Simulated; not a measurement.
Steps from a short run of molecular dynamics on a 2×2×2 supercell (24 atoms) of PtS2 (fluorite), relaxed with r2SCAN; forces from PBEsol in a plane-wave code, 2×2×2 mesh, Fermi-Dirac smearing of 0.026 eV, Langevin thermostat and barostat (NPT), set at 300 K. Classical nuclei, no spin polarisation; a few dozen steps show the first response, not equilibrium. The structure comes from a prototype and may be hypothetical.

Question: At 36 fs the positions in Å are
```
cell (Å): 0.000 5.910 5.910; 5.910 0.000 5.910; 5.910 5.910 0.000
Pt  -0.004  -0.079  -0.035
S    1.567   1.622   1.432
S    4.476   4.293   4.411
Pt   2.908   3.016  -0.031
S    4.483   4.392   1.400
S    7.403   7.426   4.444
Pt   2.921   0.009   2.912
S    4.512   1.353   4.539
S    7.405   4.514   7.376
Pt   5.889   2.970   2.952
S    7.433   4.526   4.440
S   10.164   7.396   7.430
Pt   0.024   2.918   2.929
S    1.329   4.510   4.322
S    4.439   7.309   7.409
Pt   2.978   5.907   2.973
S    4.369   7.415   4.442
S    7.396  10.471   7.383
Pt   2.962   2.927   5.969
S    4.492   4.379   7.430
S    7.221   7.449  10.410
Pt   5.903   5.949   5.860
S    7.317   7.535   7.312
S   10.256  10.459  10.266
```
What are the forces, and how far does the free energy (smearing included) lie above that of step 0, with the atoms on their sites?

Answer: 10.9 meV an atom; forces in eV/Å:
```
cell (Å), as above: 0.000 5.910 5.910; 5.910 0.000 5.910; 5.910 5.910 0.000
Pt  -0.088   0.142  -0.029
S   -0.434  -0.095   0.548
S   -0.487   0.404   0.079
Pt   0.036   0.172   0.006
S    0.043  -0.098   0.170
S   -0.220   0.321  -0.257
Pt   0.208   0.140   0.099
S   -0.602   0.307  -0.157
S    0.307   0.267  -0.061
Pt  -0.008  -0.270  -0.150
S   -0.406  -0.075  -0.155
S    0.653  -0.355   0.378
Pt  -0.087   0.342  -0.139
S    0.777  -0.139   0.167
S    0.085  -0.051   0.048
Pt  -0.364   0.092  -0.180
S   -0.011  -0.514  -0.051
S    0.164   0.007  -0.343
Pt   0.022   0.056  -0.115
S   -0.114  -0.260  -0.439
S    0.592   0.241  -0.346
Pt   0.070   0.006   0.441
S   -0.117   0.082   0.287
S   -0.020  -0.721   0.199
```

Question: At 42 fs the positions in Å are
```
cell (Å): 0.000 5.899 5.899; 5.899 0.000 5.899; 5.899 5.899 0.000
Pt  -0.007  -0.082  -0.046
S    1.567   1.630   1.436
S    4.460   4.270   4.398
Pt   2.892   3.019  -0.042
S    4.475   4.382   1.387
S    7.381   7.418   4.431
Pt   2.909   0.011   2.899
S    4.503   1.344   4.543
S    7.390   4.527   7.367
Pt   5.870   2.964   2.942
S    7.419   4.541   4.436
S   10.160   7.383   7.416
Pt   0.025   2.910   2.924
S    1.332   4.508   4.298
S    4.434   7.277   7.396
Pt   2.971   5.895   2.966
S    4.343   7.394   4.434
S    7.391  10.476   7.364
Pt   2.950   2.920   5.968
S    4.472   4.356   7.412
S    7.194   7.455  10.382
Pt   5.896   5.947   5.847
S    7.286   7.547   7.279
S   10.220  10.440  10.223
```
What are the forces, and how far does the free energy (smearing included) lie above that of step 0, with the atoms on their sites?

Answer: 10.6 meV an atom; forces in eV/Å:
```
cell (Å), as above: 0.000 5.899 5.899; 5.899 0.000 5.899; 5.899 5.899 0.000
Pt  -0.054   0.150   0.070
S   -0.375  -0.017   0.482
S   -0.465   0.423   0.077
Pt   0.035   0.127   0.021
S    0.039  -0.168   0.149
S   -0.223   0.385  -0.233
Pt   0.188   0.223   0.104
S   -0.672   0.294  -0.210
S    0.330   0.296  -0.126
Pt  -0.024  -0.256  -0.209
S   -0.486  -0.110  -0.161
S    0.604  -0.431   0.420
Pt  -0.142   0.349  -0.191
S    0.700  -0.097   0.245
S    0.117  -0.026   0.067
Pt  -0.332   0.096  -0.161
S   -0.011  -0.513  -0.028
S    0.084  -0.085  -0.409
Pt   0.110   0.143  -0.183
S   -0.050  -0.291  -0.458
S    0.622   0.252  -0.326
Pt   0.024  -0.024   0.436
S   -0.126   0.078   0.365
S    0.109  -0.796   0.261
```

Question: At 78 fs the positions in Å are
```
cell (Å): 0.000 5.872 5.872; 5.872 0.000 5.872; 5.872 5.872 0.000
Pt  -0.040  -0.114  -0.103
S    1.547   1.641   1.463
S    4.281   4.223   4.305
Pt   2.791   3.064  -0.102
S    4.490   4.296   1.291
S    7.312   7.535   4.403
Pt   2.836  -0.006   2.870
S    4.357   1.372   4.653
S    7.362   4.663   7.243
Pt   5.809   2.944   2.928
S    7.211   4.657   4.372
S   10.283   7.252   7.509
Pt   0.051   2.887   2.895
S    1.438   4.506   4.245
S    4.438   7.158   7.465
Pt   2.957   5.862   2.933
S    4.209   7.222   4.504
S    7.426  10.454   7.248
Pt   2.911   2.918   5.969
S    4.412   4.178   7.264
S    7.172   7.624  10.237
Pt   5.869   5.955   5.799
S    7.172   7.684   7.215
S   10.121  10.266  10.103
```
What are the forces, and how far does the free energy (smearing included) lie above that of step 0, with the atoms on their sites?

Answer: -11.8 meV an atom; forces in eV/Å:
```
cell (Å), as above: 0.000 5.872 5.872; 5.872 0.000 5.872; 5.872 5.872 0.000
Pt   0.153   0.283   0.404
S   -0.074   0.358  -0.011
S   -0.033  -0.013  -0.319
Pt   0.621  -0.309   0.300
S   -0.188  -0.340  -0.154
S   -0.514  -0.134   0.042
Pt   0.333   0.680   0.352
S   -0.567  -0.456  -0.184
S    0.418   0.286  -0.281
Pt  -0.460   0.476  -0.420
S   -0.324  -0.021  -0.810
S    0.180  -0.570   0.467
Pt  -0.533   0.408  -0.243
S   -0.647   0.662  -0.105
S    0.270  -0.288   0.342
Pt  -0.081   0.163   0.241
S   -0.058  -0.158   0.341
S   -0.030   0.236  -0.497
Pt   0.257   0.341  -0.750
S    0.889  -0.021  -0.035
S    0.355  -0.608   0.325
Pt  -0.218   0.126   0.482
S    0.055  -0.529   0.463
S    0.195  -0.574   0.050
```

Question: At 114 fs the positions in Å are
```
cell (Å): 0.000 5.913 5.913; 5.913 0.000 5.913; 5.913 5.913 0.000
Pt  -0.042  -0.170  -0.127
S    1.600   1.772   1.398
S    4.128   4.232   4.187
Pt   2.743   3.153  -0.136
S    4.570   4.236   1.140
S    7.159   7.785   4.499
Pt   2.840  -0.029   2.931
S    4.171   1.378   4.823
S    7.538   4.817   7.099
Pt   5.838   3.013   2.953
S    6.990   4.798   4.187
S   10.589   7.035   7.787
Pt   0.068   2.935   2.893
S    1.355   4.610   4.250
S    4.592   7.145   7.774
Pt   2.984   5.904   2.957
S    4.062   7.207   4.670
S    7.599  10.592   7.189
Pt   2.899   2.955   6.021
S    4.637   4.039   7.169
S    7.279   7.716  10.221
Pt   5.883   6.029   5.830
S    7.264   7.749   7.351
S   10.201  10.164  10.157
```
What are the forces, and how far does the free energy (smearing included) lie above that of step 0, with the atoms on their sites?

Answer: -61.5 meV an atom; forces in eV/Å:
```
cell (Å), as above: 0.000 5.913 5.913; 5.913 0.000 5.913; 5.913 5.913 0.000
Pt  -0.027   0.993   0.594
S   -0.063   0.112   0.775
S    0.103  -0.540  -0.289
Pt   1.337  -1.027   0.193
S    0.070  -0.610   0.084
S    0.091  -1.071   0.707
Pt   0.582   0.836   0.500
S   -0.168  -1.198  -0.236
S    0.334   0.332  -0.160
Pt  -0.571   0.345  -0.522
S    0.270   0.119  -0.674
S    0.689  -0.106  -0.306
Pt  -0.859   0.296  -0.494
S   -0.525   0.649  -0.797
S    0.017  -0.702  -0.163
Pt  -1.005   0.108   0.376
S    0.100  -0.404   0.869
S    0.228   0.440  -0.326
Pt  -0.032   0.408  -0.659
S    0.437   0.480  -0.359
S   -0.584  -0.068   0.664
Pt  -0.377   0.424   0.591
S    0.735  -0.410   0.378
S   -0.782   0.594  -0.746
```

The PBEsol dynamics run behind this (24 atoms in its input) needed 4.8 min of wall time on 4 threads of Arm Neoverse V2, with a peak memory of 2 GiB. Launch command: `dft run input.yaml --threads 4 --pin off --max-ram 3686MiB --backend cpu --events-out ev --progress --plain --runs-dir out`. The host was shared, and the program was a development build.
